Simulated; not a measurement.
The elements of this relaxed trial crystal are hidden behind letters.

```
lattice vectors (Å)
   3.6107    0.0000    0.0000
  -1.8053    3.1269    0.0000
   0.0000    0.0000   11.6425
fractional positions
X 0.6667 0.3333 0.3717
X 0.6667 0.3333 0.8884
X 0.3333 0.6667 0.6285
Z 0.3333 0.6667 0.1311
Q 0.6667 0.3333 0.1671
Q 0.6667 0.3333 0.6769
Q 0.3333 0.6667 0.3112
Q 0.3333 0.6667 0.8270
Q 0.0000 0.0000 0.0064
Q 0.0000 0.0000 0.4916
```

The calculation used DFT PBE, scalar-relativistic, plane waves, PAW. Cutoff 420 eV, Γ-centred 6×6×2 mesh (10-atom cell), Gaussian smearing of 0.02 eV, no spin polarisation.

* Space group: P3m1 (No. 156)
* Conventional cell: a = 3.611 Å, c = 11.642 Å
* Volume per atom: 13.14 Å³
* Density: 5.15 g/cm³
* Formation energy: −3.459 eV/atom
* Gap on the 6×6×2 mesh of the 10-atom cell: 3.62 eV

Energies are uncorrected and count from the elements' standard states at the same level.

Q: X is a d-block element of period 5, Z is a d-block element of period 4 and Q is a p-block element of period 2. Which elements are they?

A: X = Y, Z = Sc, Q = O, so the formula is Y3ScO6. Density times volume gives a mean mass of 5.15 × 13.14/1.6605 = 40.8 u per atom, and this set has 40.8 u. Around Y on its first site lie 3 O at 2.20 Å, 4 O at 2.38–2.51 Å and 3 Sc at 3.49 Å; Sc is surrounded by 4 O at 2.10–2.13 Å, 3 O at 2.54 Å and 6 Y at 3.49–3.51 Å; O on its first site has 3 Sc at 2.13 Å, 1 Y at 2.38 Å and 6 O at 2.68–2.80 Å; 7 more sites not described. Other sets within the hints have nearly the same mass, so mass alone doesn't settle it; this one was computed.

Kohn–Sham gaps at this level usually fall short of measured ones. A later test with randomly moved atoms led to a structure 29 meV/atom lower, so this end is a saddle point or a shallow minimum.

Wall time of the runs with 10 atoms in the input, where recorded: PBE single point, 3.8 s; PBE cell relaxation (2 runs), 23 to 38 s each. They ran on 4 threads of Intel Xeon at 2.7 GHz. Launch command: `dft run input.yaml --threads 4 --pin off --max-ram 8192MiB --backend cpu --events-out ev --progress --plain --runs-dir out`. The times give a sense of scale, and aren't a controlled comparison. The hosts were shared, and the program was a development build.
